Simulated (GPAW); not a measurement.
Runs of GPAW 26.7.0 on AlO. Symmetry: Pm-3m, No. 221, cubic system. The conventional cell has a = 2.769 Å, b = 2.769 Å, c = 2.769 Å, α = 90.00°, β = 90.00°, γ = 90.00°. Around Al (site symmetry m-3m) lie 8 O at 2.40 Å. Around O (site symmetry m-3m) lie 8 Al at 2.40 Å. The cell was built by a generator and needn't be a form met in nature.

| level | potentials or basis | eigensolver | gap on the mesh (eV) | pressure (GPa) | relaxed volume (Å³/atom) |
| --- | --- | --- | --- | --- | --- |
| SCAN | GPAW PAW data sets (gpaw-data 1.2.1), pw | - | none | 0.1 | (a) |
| TPSS | GPAW PAW data sets (gpaw-data 1.2.1), pw | davidson | none | 0.0 | (b) |
| BLYP | PAW data sets generated in the run's folder for this functional, pw | davidson | none | 0.1 | 10.99 |
| PBEsol | PAW data sets generated in the run's folder for this functional, pw | - | none | 0.1 | 10.28 |
| LDA | the program's PAW data sets (release 1.2.1) made for this functional, pw | - | none | 0.0 | 9.99 |
| PW91 | PAW data sets generated in the run's folder for this functional, pw | - | none | -0.2 | - |
| RPBE | the program's PAW data sets (release 1.2.1) made for this functional, pw | - | none | 0.1 | 10.88 |
| AM05 | PAW data sets generated in the run's folder for this functional, pw | - | none | 0.1 | 10.28 |

Alike in all rows: task relaxation of cell and atoms; no spin polarisation; cell relaxed; k mesh 8 × 8 × 8; cutoff (eV) 800; smearing fermi-dirac 0.05 eV.

Question: Estimate the missing entries.

Answer: (a) 10.26; (b) 10.41.

Caveats: the real-space grid changes only in steps as the cell moves; an odd number of electrons without spin polarisation forces a metal; a magnetic or distorted state may lie lower; the PAW data sets were made with another functional, which shifts forces and pressure a little (some runs); the relaxation stopped at its first step, so nothing moved (some runs).

A gap of «none» marks a metal or a gap under the smearing width.

Run times: 8 timed runs behind this (inputs of 2 atoms) took 8.3 to 94 s of wall time each (median 20 s), on one thread of Arm Neoverse V2. For example: PW91 cell relaxation, 8.3 s; BLYP cell relaxation, 16 s; PBEsol cell relaxation, 19 s; AM05 cell relaxation, 20 s; TPSS cell relaxation, 84 s; SCAN cell relaxation, 94 s. The times give a sense of scale, and aren't a controlled comparison. The hosts were shared, so the times are rough.
